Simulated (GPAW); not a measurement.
# Photoemission of a BP sheet with a substitutional Ni in every 6 sites, part 3 of 6

Aim: core-level components, unfolded bands and work function of a BP sheet with a substitutional Ni in every 6 sites.

GPAW 26.7.0; DFT, LDA, PAW datasets of GPAW, plane waves, scalar-relativistic.

So far, work function, upper face (eV): step 3 (relaxing the atoms) 4.78. Also gap on the path (eV): step 2 (the plain sheet) 0.835.

## Step 4: Bands, DOS and potential

The main run: bands along the zone's path, the DOS and the planar potential. The cell holds 3 small cells, so the bands are unfolded.

Contents of run.py:

```python
import json
import numpy as np
from ase import Atoms
from ase.parallel import paropen
from gpaw import GPAW, PW, FermiDirac, Mixer, MixerDif, setup_paths

atoms = Atoms(['Ni', 'B', 'P', 'B', 'B', 'P'],
              cell=[[4.815, 2.779942, 0.0], [-4.815, 2.779942, 0.0], [0.0, 0.0, 14.601052]],
              scaled_positions=[[0.999779, 0.333829, 0.522415], [0.999956, 0.658769, 0.481667], [0.666653, 0.667711, 0.478593], [0.674901, 0.009509, 0.481592], [0.32477, 0.334534, 0.481569], [0.333022, 1.000949, 0.477733]],
              pbc=(True, True, False),
              magmoms=[1.0, 0.3, 0.0, 0.3, 0.3, 0.0])
params = dict(mode=PW(500),
              xc='LDA',
              kpts={'size': (12, 12, 1), 'gamma': True},
              occupations=FermiDirac(0.03),
              nbands=-8,
              maxiter=200,
              txt='gs.txt',
              mixer=MixerDif(0.05, 8, 80),
              poissonsolver={'dipolelayer': 'xy'})
atoms.calc = calc = GPAW(**params)
atoms.get_potential_energy()
ef = calc.get_fermi_level()
nk, ns = len(calc.get_ibz_k_points()), calc.get_number_of_spins()
out = dict(free=atoms.get_potential_energy(force_consistent=True), ef=ef, nel=calc.get_number_of_electrons(), cell=atoms.cell[:], frac=atoms.get_scaled_positions(wrap=False),
           eig=[[calc.get_eigenvalues(k, s) for k in range(nk)] for s in range(ns)], forces=atoms.get_forces(apply_constraint=False), moments=atoms.get_magnetic_moments())
out['v'] = calc.get_electrostatic_potential().mean(axis=(0, 1))
out['site_potential'] = calc.get_atomic_electrostatic_potentials()
dos = calc.dos(shift_fermi_level=False)
e = ef + np.arange(-30, 12, 0.05)
out['e'], out['dos'] = e - ef, dos.raw_dos(e, width=0.15)
kpts = [[0.0, 0.0, 0.0], [-0.05, 0.0, 0.0], [-0.1, 0.0, 0.0], [-0.15, 0.0, 0.0], ..., [0.0, -0.05, 0.0]]  # list cut here
bands = calc.fixed_density(kpts=kpts, symmetry='off', txt='bands.txt', convergence={'bands': -2})
out['band_e'] = [[bands.get_eigenvalues(k, s) for k in range(len(kpts))] for s in range(ns)]
bands.write('bands.gpw', mode='all')
with paropen('out.json', 'w') as f:
    json.dump(out, f, default=lambda a: a.tolist())
```

Run with:

```
$ OMP_NUM_THREADS=1 mpirun -n 4 gpaw python run.py > run.log
```

Numbers of over 12 decimals in the logs are rounded to 6 here.

Log:

```text
__  _  _
 | _ |_)|_||  |
 |__||  | ||/\| - 26.7.0

units:  Angstrom and eV
cores:  4
OpenMP: True

Versions:

Paths:

Git-hashes:

OMP_NUM_THREADS: 1

Environment variables:
  GPAW_CPUPY:          False
  GPAW_DEBUG:          False
  GPAW_MPI_BACKEND:    cgpaw
  GPAW_MPI_OPTIONS:    None
  GPAW_NO_C_EXTENSION: False
  GPAW_NO_GPU_MPI:     False
  GPAW_TRACE:          False
  GPAW_USE_GPUS:       False

Input parameters:
  mode=PW(ecut=500.0),
  kpts=MonkhorstPack(size=(12, 12, 1), gamma=True),
  maxiter=200,
  mixer=Pulay(name='pulay', nmaxold=8, beta=0.05, weight=80, sigma=0.015, g_ss=None),
  nbands=-8,
  occupations=Occupations(name='fermi-dirac', width=0.03, fixmagmom=False),
  poissonsolver=PoissonSolver(dipolelayer='xy'),
  xc=XC(name='LDA')

Diagonalizing LCAO Hamiltonian
Converting LCAO to pw mode

                        Ni
        P       P    B
               B       B

Atoms  # Å, Bohr magnetons
|   | symbol |         x |        y |        z |    initial magnetic moments |
|---|--------|-----------|----------|----------|-----------------------------|
| 0 |     Ni |  3.206549 | 3.707353 | 7.627809 | ( 0.0000,  0.0000,  1.0000) |
| 1 |      B |  1.642815 | 4.611159 | 7.032845 | ( 0.0000,  0.0000,  0.3000) |
| 2 |      P | -0.005094 | 3.709455 | 6.987961 | ( 0.0000,  0.0000,  0.0000) |
| 3 |      B |  3.203862 | 1.902620 | 7.031750 | ( 0.0000,  0.0000,  0.3000) |
| 4 |      B | -0.047014 | 1.832827 | 7.031414 | ( 0.0000,  0.0000,  0.3000) |
| 5 |      P | -3.216069 | 3.708362 | 6.975404 | ( 0.0000,  0.0000,  0.0000) |

Unit cell  # Å
| periodic |         x |        y |         z |   lengths |     angles |
|----------|-----------|----------|-----------|-----------|------------|
|      yes |  4.815000 | 2.779942 |  0.000000 |  5.559883 |  90.000000 |
|      yes | -4.815000 | 2.779942 |  0.000000 |  5.559883 |  90.000000 |
|       no |  0.000000 | 0.000000 | 14.601052 | 14.601052 | 119.999992 |

Number of symmetries: 1
Symmetry operations  # r_c * U_cc + t_c -> r_c
|   | kind |            matrix            |
|---|------|------------------------------|
| 0 |  E   |  1, 0, 0,  0, 1, 0,  0, 0, 1 |

BZ-sampling:
  Number of BZ points: 144
  Number of IBZ points: 74

  Monkhorst-Pack size: [12, 12, 1]
  Monkhorst-Pack shift: [0.041667, 0.041667, 0.0]

K-points  # in reciprocal-cell coordinates
|     |                                coordinates |     weight |
|-----|--------------------------------------------|------------|
|   0 | ( -0.00000000,  -0.00000000,   0.00000000) | 0.00694444 |
|   1 | ( -0.00000000,   0.08333333,   0.00000000) | 0.01388889 |
|   2 | ( -0.00000000,   0.16666667,   0.00000000) | 0.01388889 |
|   3 | ( -0.00000000,   0.25000000,   0.00000000) | 0.01388889 |
|   4 | ( -0.00000000,   0.33333333,   0.00000000) | 0.01388889 |
|   5 | ( -0.00000000,   0.41666667,   0.00000000) | 0.01388889 |
|   6 | ( -0.00000000,   0.50000000,   0.00000000) | 0.00694444 |
|   7 | (  0.08333333,  -0.41666667,   0.00000000) | 0.01388889 |
|   8 | (  0.08333333,  -0.33333333,   0.00000000) | 0.01388889 |
|   9 | (  0.08333333,  -0.25000000,   0.00000000) | 0.01388889 |
| ... |                                            |            |
|  73 | (  0.50000000,   0.50000000,   0.00000000) | 0.00694444 |

Plane wave coefficients: 9983
Cutoff: 500.0 eV

Spin-components: 2 (collinear spins)
Bands:           26
Projectors:      31
Spin-degeneracy: 1
Datatype:        complex128

  Storage: CPU
  Wave functions: 614_633_344 bytes (153_658_336 per core)
  Projectors: 366_416_032 bytes (91_604_008 per core)

Parallelization:
  kpt:    4
  domain: 1
  band:   1

Density:
  Valence electrons: 35.0
  Components: 2
  Grid points: [30 30 80]
  Charge: 0.0  # |e|

Potential:
  Grid points: [30 30 80]

species:
  Ni:
    name:    Nickel
    Z:       28.0
    valence: 16
    core:    12
    charge:  0.0  # [|e|]
    file:    Ni.LDA.gz
    compensation charges:
      type: gauss
      rc: 0.36  # [Å]
      lmax: 2
    cutoffs:
      filter: 2.14  # [Å]
      core: 1.98  # [Å]
    projectors
    | kind |    occ | energy [eV] | rcut [Å] |
    |------|--------|-------------|----------|
    |   4s |  2.000 |      -5.858 |    1.164 |
    |   3p |  6.000 |     -71.266 |    1.207 |
    |   4p |  0.000 |      -1.338 |    1.207 |
    |   3d |  8.000 |      -9.141 |    1.138 |
    |    s |        |      21.353 |    1.164 |
    |    d |        |      18.071 |    1.138 |

    Using partial waves for Ni as LCAO basis

  B:
    name:    Boron
    Z:       5.0
    valence: 3
    core:    2
    charge:  0.0  # [|e|]
    file:    B.LDA.gz
    compensation charges:
      type: gauss
      rc: 0.20  # [Å]
      lmax: 2
    cutoffs:
      filter: 1.14  # [Å]
      core: 1.42  # [Å]
    projectors
    | kind |    occ | energy [eV] | rcut [Å] |
    |------|--------|-------------|----------|
    |   2s |  2.000 |      -9.383 |    0.635 |
    |   2p |  1.000 |      -3.714 |    0.635 |
    |    s |        |      17.828 |    0.635 |
    |    p |        |      23.498 |    0.635 |
    |    d |        |       0.000 |    0.635 |

    Using partial waves for B as LCAO basis

  P:
    name:    Phosphorus
    Z:       15.0
    valence: 5
    core:    10
    charge:  0.0  # [|e|]
    file:    P.LDA.gz
    compensation charges:
      type: gauss
      rc: 0.30  # [Å]
      lmax: 2
    cutoffs:
      filter: 1.69  # [Å]
      core: 1.81  # [Å]
    projectors
    | kind |    occ | energy [eV] | rcut [Å] |
    |------|--------|-------------|----------|
    |   3s |  2.000 |     -14.015 |    0.953 |
    |   3p |  3.000 |      -5.596 |    0.953 |
    |    s |        |      13.197 |    0.953 |
    |    p |        |      21.615 |    0.953 |
    |    d |        |       0.000 |    0.953 |

    Using partial waves for P as LCAO basis

Reference energy: -61833.650337  # eV

eigensolver:
  PPCG
  Converge bands: occupied
  niter=2

density mixing:
  Pulay-Mixer
  Linear mixing parameters: 0.05
  Old densities: 8
  Fourier metric: weight=80, sigma=0.015

occupation numbers:
  Fermi-Dirac:
    width: 0.0300  # eV

<gpaw.new.pw.poisson.DipoleLayerPWPoissonSolver object at 0x5e5ba1b65bb0>
xc functional:
  name: None

Initialization done in: 4.594 s

convergence criteria:
- Maximum [total energy] change in last 3 cyles: 0.0005 eV / valence electron
- Maximum integral of absolute [dens]ity change: 0.0001 electrons / valence electron
- Maximum integral of absolute [eigenst]ate change: 4e-08 eV^2 / valence electron
maximum number of iterations: 200

SCF iterations
|iter     |     time |      energy | eigst |  dens |  magmom |
|---------|----------|-------------|-------|-------|---------|
|iter:   1|       0s |  -40.192769 | +0.58 |       |  +1.8887|
|iter:   2|      16s |  -39.700536 | -0.65 | -0.77 |  +1.8400|
|iter:   3|      33s |  -38.905270 | -1.12 | -0.82 |  +1.7145|
|iter:   4|      50s |  -38.090847 | -0.86 | -0.92 |  +1.3654|
|iter:   5|      66s |  -38.034999 | -1.68 | -1.17 |  +1.2719|
|iter:   6|      83s |  -38.010466 | -2.03 | -1.26 |  +1.0505|
|iter:   7|     100s |  -38.016046 | -2.29 | -1.41 |  +0.8454|
|iter:   8|     116s |  -38.032198 | -2.39 | -1.58 |  +0.5067|
|iter:   9|     133s |  -38.031665c| -3.00 | -1.99 |  +0.5092|
|iter:  10|     149s |  -38.034914c| -3.00 | -1.98 |  +0.3461|
|iter:  11|     165s |  -38.034546c| -3.53 | -2.25 |  +0.3510|
|iter:  12|     183s |  -38.036380c| -3.73 | -2.28 |  +0.2561|
|iter:  13|     201s |  -38.036903c| -3.98 | -2.46 |  +0.2117|
|iter:  14|     219s |  -38.036957c| -4.43 | -2.56 |  +0.2069|
|iter:  15|     237s |  -38.037703c| -4.29 | -2.57 |  +0.1056|
|iter:  16|     255s |  -38.037712c| -4.82 | -2.91 |  +0.1025|
|iter:  17|     272s |  -38.037725c| -5.15 | -2.95 |  +0.0988|
|iter:  18|     288s |  -38.037803c| -5.14 | -2.98 |  +0.0707|
|iter:  19|     307s |  -38.037816c| -5.56 | -3.11 |  +0.0666|
|iter:  20|     325s |  -38.037845c| -5.68 | -3.14 |  +0.0581|
|iter:  21|     341s |  -38.037854c| -6.00 | -3.24 |  +0.0558|
|iter:  22|     358s |  -38.037861c| -6.20 | -3.27 |  +0.0529|
|iter:  23|     375s |  -38.037883c| -5.85 | -3.30 |  +0.0367|
|iter:  24|     391s |  -38.037890c| -6.33 | -3.46 |  +0.0314|
|iter:  25|     408s |  -38.037899c| -6.25 | -3.52 |  +0.0226|
|iter:  26|     425s |  -38.037903c| -6.58 | -3.67 |  +0.0173|
|iter:  27|     441s |  -38.037905c| -6.96 | -3.78 |  +0.0144|
|iter:  28|     458s |  -38.037906c| -6.93 | -3.85 |  +0.0101|
|iter:  29|     474s |  -38.037907c| -7.04 | -3.98 |  +0.0064|
|iter:  30|     491s |  -38.037908c| -7.00 | -4.13c|  +0.0019|
|iter:  31|     507s |  -38.037907c| -7.50c| -4.35c|  +0.0003|

Converged in 31 steps
SCF loop duration: 523.072 s (16.873 s/step)
Energy contributions relative to reference atoms: (reference = -61833.650337)

Energy contributions:
  Kinetic:          24.159588
  Coulomb:         -21.946501
  Zero:              0.068883
  External:          0.000000
  Xc:              -40.313108
  Entropy:          -0.013537
  Spinorbit:         0.000000
  ----------------------------
  Free energy:     -38.044676
  Extrapolated:    -38.037907

dipole moment: (37.256731, -1.488788, 0.055779)  # |e|*Ang

Total magnetic moment: (0.000000, 0.000000, 0.000329)

Local magnetic moments
|        x |        y |         z |
|----------|----------|-----------|
| 0.000000 | 0.000000 |  0.000005 |  # Ni   0
| 0.000000 | 0.000000 |  0.000065 |  # B    1
| 0.000000 | 0.000000 | -0.000018 |  # P    2
| 0.000000 | 0.000000 |  0.000064 |  # B    3
| 0.000000 | 0.000000 |  0.000064 |  # B    4
| 0.000000 | 0.000000 | -0.000018 |  # P    5

Fermi level: -2.715
Eigenvalues  # (at kpt = [-0.000, -0.000, 0.000])
| band index |      eig [eV] | occ [0-1] |      eig [eV] | occ [0-1] |
|------------|---------------|-----------|---------------|-----------|
|          0 |       -66.811 |     1.000 |       -66.811 |     1.000 |
|        ... |               |           |               |           |
|          9 |        -7.588 |     1.000 |        -7.588 |     1.000 |
|         10 |        -6.414 |     1.000 |        -6.414 |     1.000 |
|         11 |        -6.128 |     1.000 |        -6.128 |     1.000 |
|         12 |        -6.124 |     1.000 |        -6.124 |     1.000 |
|         13 |        -5.064 |     1.000 |        -5.064 |     1.000 |
|         14 |        -5.061 |     1.000 |        -5.061 |     1.000 |
|         15 |        -4.624 |     1.000 |        -4.624 |     1.000 |
|         16 |        -3.020 |     1.000 |        -3.020 |     1.000 |
|         17 |        -1.718 |     0.000 |        -1.718 |     0.000 |
|         18 |        -1.714 |     0.000 |        -1.713 |     0.000 |
|         19 |        -1.237 |     0.000 |        -1.237 |     0.000 |
|         20 |        -1.236 |     0.000 |        -1.236 |     0.000 |
|         21 |        -0.102 |     0.000 |        -0.103 |     0.000 |
|         22 |         1.406 |     0.000 |         1.406 |     0.000 |
|         23 |         2.188 |     0.000 |         2.188 |     0.000 |
|         24 |         2.579 |     0.000 |         2.579 |     0.000 |
|         25 |         2.930 |     0.000 |         2.931 |     0.000 |

No gap
No difference between direct/indirect transitions
vacuum-level: 2.236  # V
Workfunctions: 4.763, 5.140 eV (top, bottom)

Forces  # eV/Ang
|        x |        y |        z |
|----------|----------|----------|
| -0.00788 |  0.00802 | -0.05986 |  # Ni   0
| -0.04126 |  0.02131 |  0.03096 |  # B    1
|  0.00331 |  0.00234 | -0.02214 |  # P    2
| -0.00108 | -0.04385 |  0.02791 |  # B    3
|  0.04256 |  0.00709 |  0.02964 |  # B    4
|  0.00431 |  0.00511 | -0.00736 |  # P    5

Force computation time: 1.406  # s

timing:  # [seconds]
  Total:  830.601  # ━━━━━━━━━━━━━━━━━━━━━━━━━━━━━━━━━━━━━━━━━━━━━━━━━━━━━━━━
  Init:     4.184  # ╸
  SCF:    523.072  # ━━━━━━━━━━━━━━━━━━━━━━━━━━━━━━━━━━━╸
  Forces:   1.406  #

Max RSS: 702.398  # MiB
```

It took 14 min on 4 MPI ranks of Arm Neoverse V1, shared host.

This step gave:

- Fermi energy: -2.715 eV
- work function, upper face: 4.763 eV
- work function, lower face: 5.140 eV
- DOS at the Fermi level: 3.838 states/eV/cell

A(k,E), total, spin up over k along the path and E. Zero: Fermi level.

Ten even steps from '_' (0.00 eV⁻¹) to '@' (2.01 eV⁻¹), each cell a mean:
```
__........--::--..==++======++==--::++++++==++++..____....__
______::::______::::__________..--::..::--__________________
....::____________..--======--::________..==..________......
______......________________________________==++++++--..____
--==::______________..++**++::________________________--==--
**====::....::....==##++--==##**==::--====--::::::::--++++**
______::----::==##==..______..::--==::__..--====++**--..____
----..____..::..____________________....::....::..____..----
____::--::________________________________________..::::____
::::::--==**++==--------------------::--==========--::::::::
================++++==========++++====--::::----==++++======
__..::--++++++****++==--::--==++==**##**++++==--====--::..__
::----::--++%%@@%%##%%@@@@@@@@##%%@@####****----::....::--::
__......::--::::..----::__..==----::::::..__::----..__....__
::::==--..::::..__..__..::::______________________....::..::
**++::::--::__........................::__________..::--++**
______________________________________--==..________________
__________________________________________----______________
++++====--......____________________________..----==----==++
............______________________________..++==++++++--::..
____________________________________....::--________________
____________________________________________________________
```
Columns: k along the path (Å⁻¹) from 0 to 3.09; rows upwards: E (eV) from -9.7 to 4.30.

A(k,E), total, spin dn over k along the path and E. Zero: Fermi level.

Ten even steps from '_' (0.00 eV⁻¹) to '@' (2.01 eV⁻¹), each cell a mean:
```
__........--::--..==++======++==--::++++++==++++..____....__
______::::______::::__________..--::..::--__________________
....::____________..--======--::________..==..________......
______......________________________________==++++++--..____
--==::______________..++**++::________________________--==--
**====::....::....==##++--==##**==::--====--::::::::--++++**
______::----::==##==..______..::--==::__..--====++**--..____
----..____..::..____________________....::....::..____..----
____::--::________________________________________..::::____
::::::--==**++==--------------------::--==========--::::::::
================++++==========++++====--::::----==++++======
__..::--++++++****++==--::--==++==**##**++++==--====--::..__
::----::--++%%@@%%##%%@@@@@@@@##%%@@####****----::....::--::
__......::--::::..----::__..==----::::::..__::----..__....__
::::==--..::::..__..__..::::______________________....::..::
**++::::--::__........................::__________..::--++**
______________________________________--==..________________
__________________________________________----______________
++++====--......____________________________..----==----==++
............______________________________..++==++++++--::..
____________________________________....::--________________
____________________________________________________________
```
Columns: k along the path (Å⁻¹) from 0 to 3.09; rows upwards: E (eV) from -9.7 to 4.30.

Peaks of A(k,E) at the labelled points: for each region the eleven nearest the zero at most, each over 6 % of that point's highest, less those above the energy where the solved bands run out; weight and spread sum the levels within three half widths or 0.3 eV, so near peaks share levels. Peaks of the spectral function:

```csv
point,weight on,E (eV),A (1/eV),weight near the peak,rms spread of levels (eV)
K,total,-5.36,11.64,1.826,0.001
K,total,-4.88,3.416,0.526,0
K,total,-3.7,2.508,1.031,0.138
K,total,-3.42,4.173,1.031,0.138
K,total,-2.34,8.478,1.345,0.001
K,total,-1.9,4.097,0.643,0
K,total,-0.3,6.348,1,0
K,total,1,9.953,1.554,0.002
K,total,1.48,6.55,1.011,0
K,total,2.62,2.303,0.365,0
K,total,4.12,1.928,0.301,0
Γ,total,-5.36,2.289,0.347,0.001
Γ,total,-4.88,5.962,0.948,0
Γ,total,-3.7,8.551,3.937,0.135
Γ,total,-3.42,16.7,3.937,0.135
Γ,total,-2.34,8.297,1.31,0.001
Γ,total,-1.9,4.548,0.714,0
Γ,total,1,5.826,0.893,0.002
Γ,total,1.48,12.66,1.977,0
Γ,total,2.62,7.98,1.271,0
Γ,total,4.12,8.959,1.397,0
M,total,-3.52,1.827,0.78,0.161
M,total,-3.32,0.901,0.91,0.218
M,total,-3.02,3.781,0.657,0.102
M,total,-2.7,5.757,0.884,0
M,total,-2.36,2.695,0.4,0
M,total,-1.88,2.042,1.242,0.085
M,total,-1.68,6.277,1.242,0.085
M,total,-0.24,4.5,0.699,0
M,total,0.36,7.378,1.14,0
M,total,0.66,5.606,0.846,0
M,total,2.1,9.354,1.508,0
```

From the Fermi level. Table of planar mean, electrostatic potential by z:

```csv
z (Å),"planar mean, electrostatic potential (eV)"
0.0,4.95
0.5,5.14
1.0,5.14
1.5,5.14
2.0,5.14
2.5,5.14
3.0,5.14
3.5,5.14
4.0,5.13
4.5,5.10
5.0,4.98
5.5,4.44
6.0,2.15
6.5,-6.41
7.0,-21.3
7.5,-10.7
8.0,-1.27
8.5,3.16
9.0,4.36
9.5,4.66
10.0,4.74
10.5,4.76
11.0,4.76
11.5,4.76
12.0,4.76
12.5,4.76
13.0,4.76
13.5,4.76
14.0,4.76
14.5,4.90
```

(Part 3 of 6 ends here.)

[Logs are printed without paths, hosts, clocks, repeated set-up lines and the standing remarks that a program may print on its own settings, such as how far it seeks lower states.]

[Hosts, paths, dates, database ids (printed as entryN), source tags and the programs' standing remarks are cut or masked in the printed files.]

[Maps of the electrostatic potential energy from the unnamed code leave out the sawtooth potential of an applied field or a dipole correction, so their vacuum need not be flat; work functions include it.]
